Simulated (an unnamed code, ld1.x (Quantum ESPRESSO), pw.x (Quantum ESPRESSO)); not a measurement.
# Equation-of-state test of one TM potential (Os)

```
Element                 : osmium
Generator               : ld1.x (Quantum ESPRESSO) 7.5
Type                    : norm-conserving Troullier–Martins (Kleinman–Bylander form)
Functional              : PBE
Relativity              : scalar-relativistic
Frozen core             : [Xe] 4f14
Valence charge          : 8
Reference configuration : 5d6 6s2 6p0
Partial waves           : 6p (bound, empty): rc 2.30 bohr; 5d (bound): rc 2.50 bohr; 6s (bound): rc 2.30 bohr
Local potential         : the s channel
Core correction         : none
```

Atomic tests: cutoffs needed: 30 Ry and 35 Ry (the cutoffs (Ry, on a coarse ladder) from which the occupation-weighted sum of valence levels, in a spherical-Bessel basis at the reference potential, stays within 10 and 1 mRy of its value at 400 Ry); ghost test: no extra level below or beside the all-electron valence levels (p, d, s, f tested) (spherical-Bessel basis up to 400 Ry, 20 bohr box); largest excitation error: -39 meV (all-electron minus pseudo) for 5d5 6s2 6p1, out of 7 test configurations.

Crystal test: sc Os in pw.x 7.5, no spin, 13³ k-points, Fermi–Dirac smearing 0.01 Ry, cutoffs 45/180 Ry. The reference is all-electron LAPW (unnamed code) with the same functional, mesh and smearing; V0 and B0 come from Birch–Murnaghan fits to the pressures at five volumes. Errors are pseudo minus all-electron; Δ is the rms difference of the E(V) curves that follow from these fits, minima aligned, over ±6 % about the mean V0. Mesh and smearing are coarse, so the numbers serve the comparison and aren't converged zero-temperature values; the lattice is a test structure that the element need not adopt.

```json
{"V (Å³/atom)": "15.904", "P all-electron (GPa)": "15.62", "P pseudo (GPa)": "31.73"}
{"V (Å³/atom)": "16.322", "P all-electron (GPa)": "7.31", "P pseudo (GPa)": "21.86"}
{"V (Å³/atom)": "16.741", "P all-electron (GPa)": "0.11", "P pseudo (GPa)": "13.26"}
{"V (Å³/atom)": "17.160", "P all-electron (GPa)": "-6.14", "P pseudo (GPa)": "5.77"}
{"V (Å³/atom)": "17.578", "P all-electron (GPa)": "-11.55", "P pseudo (GPa)": "-0.76"}
```

All-electron: a0 = 2.558 Å (V0 = 16.75 Å³/atom), B0 = 267.5 GPa.

Pseudopotential: mean pressure error (GPa): +13.30; a0 (Å): 2.598; a0 error (%): +1.53; B0 error (%): -3.0; Δ (meV/atom): 45.1. This is a poor potential for the solid.

Problem. At the middle volume, how do free energy and pressure move when the wave cutoff is lowered (ecutrho kept at four times it)?

Solution.

```json
{"cutoff (Ry)": "20", "shift of F (meV/atom)": "+3801.9", "shift of P (GPa)": "-147.62"}
{"cutoff (Ry)": "27", "shift of F (meV/atom)": "+347.8", "shift of P (GPa)": "-23.87"}
{"cutoff (Ry)": "36", "shift of F (meV/atom)": "+3.7", "shift of P (GPa)": "-0.08"}
```

The run at the middle volume (84 k-points, 8 iterations) took about 7.3 s on one core of a shared host (Neoverse-V1, 32 threads, 247 GiB, load 22).
